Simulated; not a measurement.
## SrTe in the WC-type structure

Method: PBEsol, scalar-relativistic; no spin polarisation; PAW, 420 eV, 8×8×8 k-mesh, Gaussian smearing of 0.05 eV. The datasets are the program's generated set soft_2.

```cif
data_structure
_symmetry_space_group_name_H-M 'P 1'
_symmetry_Int_Tables_number 1
_cell_length_a 4.5070
_cell_length_b 4.5070
_cell_length_c 4.1643
_cell_angle_alpha 90.000
_cell_angle_beta 90.000
_cell_angle_gamma 120.000
_cell_volume 73.26
loop_
_atom_site_label
_atom_site_type_symbol
_atom_site_fract_x
_atom_site_fract_y
_atom_site_fract_z
_atom_site_occupancy
Sr1 Sr 0.00000 0.00000 0.00000 1
Te1 Te 0.66667 0.33333 0.50000 1
```

This is a trial structure: the heavier alkaline earths' oxides and chalcogenides take the rock-salt structure.

Path: Γ–M–K–Γ–A–L–H–A | L–M | H–K, with Γ = (0.000, 0.000, 0.000), M = (0.500, 0.000, 0.000), K = (0.333, 0.333, 0.000), A = (0.000, 0.000, 0.500), L = (0.500, 0.000, 0.500), H = (0.333, 0.333, 0.500) in reciprocal vectors of the calculation's cell.

Problem. Is it a metal or an insulator, and if it has a gap, where are the band edges on this path?

Solution. An insulator with a gap of 1.72 eV on the path, the valence band topping at Γ and the conduction band bottoming at Γ; the smallest direct gap is 1.72 eV.

Bands as a text map, energy in eV from the Fermi level (dashes), each leg drawn with the same width:
```
  1.75 | *         *    *     **       *        ****               *       
  1.50 |*         *      *   *          *     **    ***     ***            
  1.25 |   **    *        *   *          *****            **   *           
  1.00 | **  ****          **                                   ***        
  0.75 |*                    *                                             
  0.50 |                                                                   
  0.25 |                                                                   
  0.00 |-------------------------------------------------------------------
 -0.25 |                                                                   
 -0.50 |                                                                   
 -0.75 |*                    *                                             
 -1.00 | ****            ****      **                    *                 
 -1.25 |     ************     *****  **                **        **      **
 -1.50 |*********         *****       ***             **       ****        
 -1.75 | *       *       *  *          * **          *      ***         *  
 -2.00 |  *       *            *           ********** *   **   *   **  *   
 -2.25 |           *    *  *            *                     *      *     
 -2.50 |   *        *  *        *        *           *       *        *    
 -2.75 |             **   *               ****      *     ***        * ****
 -3.00 |    *                                 ******               **** *  
 -3.25 |             **  *       *        ******   **     ****           **
 -3.50 |     *     **  **               **           *        **           
 -3.75 |      *****               *    *              *         ***        
 -4.00 |                           * **                **                  
 -4.25 |                            *                    *                 
 -4.50 |                                                                   
 -4.75 |                                                                   
 -5.00 |                                                                   
        Γ      M      K      Γ      A      L      H      AL       MH      K
```

Formal charges Sr²⁺, Te²⁻ balance and leave closed shells on every ion, so a band insulator is expected, and the gap is 1.72 eV.

Semilocal functionals underestimate band gaps, commonly by a third or more. These numbers lack spin–orbit coupling.

Run time: the PBEsol single point behind this (2 atoms in its input) took 12 s (wall time) on 4 threads (processor not recorded). The program was a development build.
